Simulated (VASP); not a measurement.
# BN: relaxation of the cell

BN, P6_3mc (no. 186), 4 atoms in the cell. AM05; PAW potentials N_GW, B_GW (PBE set).

What the run is for: choice of potentials; Relaxation passes: 2.

## Input

INCAR.step1:
```
SYSTEM = BN
GGA      = AM             ! functional
ISMEAR   = 0              ! smearing method
SIGMA    = 0.03           ! smearing width, eV
LWAVE    = .False.        ! write WAVECAR
LCHARG   = .False.        ! write CHGCAR
NSW      = 60             ! ionic steps
PREC     = Accurate       ! precision mode
LASPH    = .True.         ! aspherical terms in the spheres
LREAL    = .False.        ! projectors in reciprocal space
ALGO     = Normal         ! electronic algorithm
EDIFF    = 1E-7           ! SCF threshold, eV
NELM     = 120            ! most SCF steps
GGA_COMPAT= .False.      
IBRION   = 2              ! ionic algorithm
ISIF     = 3              ! what is computed and relaxed
EDIFFG   = -0.005         ! ionic threshold
NELMIN   = 4            
ENCUT    = 630            ! plane-wave cutoff, eV
EFERMI   = MIDGAP        
```

INCAR.step3, as INCAR.step1 but for:
```
- NSW = 60
- IBRION = 2
- ISIF = 3
- EDIFFG = -0.005
- NELMIN = 4
+ ISIF = 2
```

KPOINTS:
```
k-points
0
Gamma
  10 10 5
```

POSCAR.step1:
```
BN
1.0
    2.5539396017      0.0000000000      0.0000000000
   -1.2769698009      2.2117765748      0.0000000000
    0.0000000000      0.0000000000      4.2268550000
N B
2 2
Direct
    0.3333333333      0.6666666667      0.1252760000
    0.6666666667      0.3333333333      0.6252760000
    0.3333333333      0.6666666667      0.4997240000
    0.6666666667      0.3333333333      0.9997240000
```

Commands (each step's output is kept before the next begins):
```
cat potpaw_PBE.64/N_GW/POTCAR potpaw_PBE.64/B_GW/POTCAR > POTCAR
cp INCAR.step1 INCAR
cp POSCAR.step1 POSCAR
mpirun -np 1 vasp_std > vasp.out
cp CONTCAR POSCAR
mpirun -np 1 vasp_std > vasp.out
cp CONTCAR POSCAR
cp INCAR.step3 INCAR
mpirun -np 1 vasp_std > vasp.out
```

## Result

- Volume (A^3): 23.468
- Pressure left (GPa): 0.00
- Ionic steps: 9
- SCF steps in all: 77

Ionic steps, the passes one after another, each with its plane waves set up anew:

| Step | Energy (eV) | Largest force (eV/A) | Volume (A^3/atom) | Pressure (GPa) | SCF steps |
|---|---|---|---|---|---|
| 1 | -36.14570 | 0.0146 | 5.9691 | -6.46 | 13 |
| 2 | -36.14505 | 0.0436 | 5.7637 | 7.09 | 8 |
| 3 | -36.15409 | 0.0136 | 5.8672 | -0.03 | 8 |
| 4 | -36.15409 | 0.0142 | 5.8651 | 0.10 | 4 |
| 5 | -36.15408 | 0.0150 | 5.8647 | 0.13 | 4 |
| 6 | -36.15409 | 0.0009 | 5.8649 | 0.12 | 4 |
| 7 | -36.15373 | 0.0008 | 5.8649 | 0.14 | 13 |
| 8 | -36.15373 | 0.0015 | 5.8691 | -0.14 | 6 |
| 9 | -36.15374 | 0.0004 | 5.8670 | -0.02 | 4 |

The volume after each pass is 5.8649, 5.8670 A^3/atom.

VASP 6.6.1 took 53 s on 1 core (Intel Xeon 6975P-C (Granite Rapids)), a shared host.
